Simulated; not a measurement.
Molecular dynamics on a 2×2×1 supercell (16 atoms) of ZnSnN2 (ordering on wurtzite), relaxed with r2SCAN. Forces come from PBE in a plane-wave code: constant energy and volume (NVE), velocities drawn at 2200 K, steps of 2 fs. Classical nuclei, no spin polarisation; a few dozen steps show the first response, not equilibrium. The structure comes from a prototype and may be hypothetical.

```yaml
crystal:
  lattice:
    - [6.7769367386, 1.0e-10, 0.0]
    - [-3.3884683693, 5.8689993754, 0.0]
    - [0.0, 0.0, 5.4645745202]
  atoms:
    - { symbol: Zn, position: [0.1666666667, 0.3333333333, -0.0157691458] }
    - { symbol: Sn, position: [0.3333333333, 0.1666666667, 0.5141018759] }
    - { symbol: "N", position: [0.1666666667, 0.3333333333, 0.3685336929] }
    - { symbol: "N", position: [0.3333333333, 0.1666666667, 0.883133577] }
    - { symbol: Zn, position: [0.1666666667, 0.8333333333, -0.0157691458] }
    - { symbol: Sn, position: [0.3333333333, 0.6666666667, 0.5141018759] }
    - { symbol: "N", position: [0.1666666667, 0.8333333333, 0.3685336929] }
    - { symbol: "N", position: [0.3333333333, 0.6666666667, 0.883133577] }
    - { symbol: Zn, position: [0.6666666667, 0.3333333333, -0.0157691458] }
    - { symbol: Sn, position: [0.8333333333, 0.1666666667, 0.5141018759] }
    - { symbol: "N", position: [0.6666666667, 0.3333333333, 0.3685336929] }
    - { symbol: "N", position: [0.8333333333, 0.1666666667, 0.883133577] }
    - { symbol: Zn, position: [0.6666666667, 0.8333333333, -0.0157691458] }
    - { symbol: Sn, position: [0.8333333333, 0.6666666667, 0.5141018759] }
    - { symbol: "N", position: [0.6666666667, 0.8333333333, 0.3685336929] }
    - { symbol: "N", position: [0.8333333333, 0.6666666667, 0.883133577] }
kpoints:
  mp_grid: { grid: [3, 3, 2] }
hamiltonian:
  xc: pbe
scf:
  occupations: { method: fermi_dirac, width: 0.19 }
md:
  ensemble: nve
  temperature: 2200
  timestep: 2.0
  n_steps: 40
  initial_velocities: maxwell_boltzmann
  seed: 6738
```

Command: `dft run input.yaml --threads 4 --pin off --max-ram 3686MiB --backend cpu --events-out ev --progress --plain --runs-dir out`. Wall time 5 min on 4 threads of Arm Neoverse N1 (shared host), load about 0.8 per core; peak host memory 0.89 GiB.

```csv
step,t (fs),T (K),free energy F from step 0 (meV/atom),kinetic energy (meV/atom),largest force (eV/Å)
0,0,2200,0.0,266.6,0.28
1,2,2142,7.1,259.6,1.21
2,4,1989,25.8,241.0,2.32
3,6,1765,53.3,213.8,3.39
4,8,1506,85.0,182.5,4.32
5,10,1256,115.6,152.2,4.96
6,12,1054,140.3,127.7,5.24
7,14,922,156.2,111.8,5.14
8,16,864,163.2,104.7,4.75
9,18,865,162.9,104.8,4.22
10,20,904,158.0,109.6,3.69
11,22,961,151.0,116.4,3.27
12,24,1016,144.2,123.2,3.01
13,26,1056,139.3,128.0,2.92
14,28,1070,137.5,129.7,2.95
15,30,1054,139.5,127.7,3.05
16,32,1008,145.1,122.2,3.18
17,34,941,153.3,114.1,3.29
18,36,866,162.6,104.9,3.37
19,38,796,171.1,96.5,3.39
20,40,745,177.4,90.3,3.34
21,42,721,180.4,87.3,3.58
22,44,725,179.8,87.9,3.91
23,46,756,176.0,91.6,4.20
24,48,806,169.9,97.6,4.39
25,50,864,162.7,104.7,4.48
26,52,917,156.1,111.1,4.43
27,54,953,151.7,115.5,4.25
28,56,963,150.5,116.7,3.97
29,58,948,152.5,114.8,3.93
30,60,918,156.2,111.2,4.53
31,62,891,159.5,108.0,4.81
32,64,883,160.5,107.1,4.65
33,66,898,158.7,108.8,4.09
34,68,927,155.1,112.3,3.25
35,70,955,151.5,115.8,3.11
36,72,972,149.4,117.8,3.22
37,74,973,149.4,118.0,3.20
38,76,963,150.7,116.7,3.04
39,78,953,152.0,115.5,3.62
40,80,958,151.5,116.1,4.10
```

The temperature starts at 2200 K, is lowest at step 21 (721 K, 42 fs) and ends at 958 K. The atoms start on their lattice sites with kinetic energy alone, so much of it first passes into potential energy. The conserved energy stays within 1.37 meV an atom. By the last step the atoms have moved 0.23 Å in the root mean square, the drift of the whole cell taken out, 0.46 Å at most.

Positions (Å) and forces (eV/Å) at step 40:
```
Zn  -0.029   1.937   0.090    -0.115  -0.281   0.170
Sn   1.617   0.992   2.855    -0.213   1.742  -0.273
N   -0.159   2.146   2.166     2.002  -0.635  -1.098
N    1.497   0.842   4.863     0.520   0.129   0.087
Zn  -1.650   4.852  -0.116     0.314  -1.329   0.288
Sn  -0.031   4.117   2.813     0.330  -1.681   1.793
N   -1.741   4.982   2.096    -0.474  -0.663  -1.297
N    0.138   3.706   4.923    -0.135   3.017  -1.234
Zn   3.173   1.786  -0.087     0.788  -0.081  -0.164
Sn   5.176   1.011   2.939    -2.077  -0.238   0.040
N    3.360   1.795   1.892     0.052   0.418   1.712
N    5.092   1.039   5.001    -0.625  -1.371  -0.914
Zn   1.993   4.908  -0.407    -0.975  -0.473   1.425
Sn   3.358   3.837   2.661     2.904  -2.546   1.386
N    1.794   4.826   2.228    -2.275   2.776  -1.538
N    3.499   3.630   4.755    -0.022   1.216  -0.382
```
